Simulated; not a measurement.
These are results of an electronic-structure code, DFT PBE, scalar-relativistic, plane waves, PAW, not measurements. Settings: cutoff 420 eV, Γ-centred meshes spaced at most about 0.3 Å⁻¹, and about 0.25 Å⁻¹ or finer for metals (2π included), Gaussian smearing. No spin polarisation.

These are static total energies at zero pressure.

Compare these two cells of Sc3S5, each relaxed at this level.

A.

```
CELL_PARAMETERS angstrom
5.85653 -2.56065 0.00000
5.85653 2.56065 0.00000
-5.48919 0.00000 5.93188
ATOMIC_POSITIONS crystal
Sc 0.00000 0.00000 0.00000
Sc 0.19521 0.19521 0.60675
Sc 0.80479 0.80479 0.39325
S 0.28179 0.28179 0.38081
S 0.71821 0.71821 0.61919
S 0.92148 0.92148 0.22438
S 0.07852 0.07852 0.77562
S 0.50000 0.50000 0.00000
```

B.

```
CELL_PARAMETERS angstrom
2.56788 -6.31210 0.00000
2.56788 6.31210 0.00000
0.00000 0.00000 11.47576
ATOMIC_POSITIONS crystal
Sc 0.15515 0.84484 0.94063
Sc 0.15515 0.84484 0.55937
Sc 0.79658 0.20342 0.75000
Sc 0.84484 0.15515 0.05937
Sc 0.84484 0.15515 0.44062
Sc 0.20342 0.79658 0.25000
S 0.96605 0.03395 0.87265
S 0.68002 0.31998 0.93031
S 0.96605 0.03395 0.62735
S 0.68002 0.31998 0.56969
S 0.03395 0.96605 0.12735
S 0.31998 0.68002 0.06969
S 0.03395 0.96605 0.37265
S 0.31998 0.68002 0.43031
S 0.25952 0.74048 0.75000
S 0.74048 0.25952 0.25000
```

Problem. Which is lower in energy, and by how much?

Solution. B is lower, by 34 meV/atom. A has space group C2/m (No. 12), 22.2 Å³/atom and no gap on its mesh; B has space group Cmcm (No. 63), 23.3 Å³/atom and no gap. The lower one is the more open, so pressure narrows the difference. In A, around Sc on a site of symmetry 2/m lie 6 S at 2.53–2.56 Å; around Sc on a site of symmetry m lie 6 S at 2.50–2.73 Å; around S on a site of symmetry m lie 4 Sc at 2.56–2.62 Å; 2 more sites not described. In B, around Sc on a site of symmetry m lie 6 S at 2.51–2.63 Å; Sc on a site of symmetry m2m has 6 S at 2.54–2.61 Å; S on a site of symmetry m is surrounded by 3 Sc at 2.51–2.63 Å, 1 S at 2.82 Å and 1 S at 3.05 Å; 2 more sites not described. Both come from invented guesses.

In C2/m an odd number of electrons in the primitive cell allows no gap without spin; a larger cell or a magnetic state could open one. A magnetic state wasn't ruled out in cells without spin, among them C2/m. Cells relaxed within their symmetry can be saddle points.
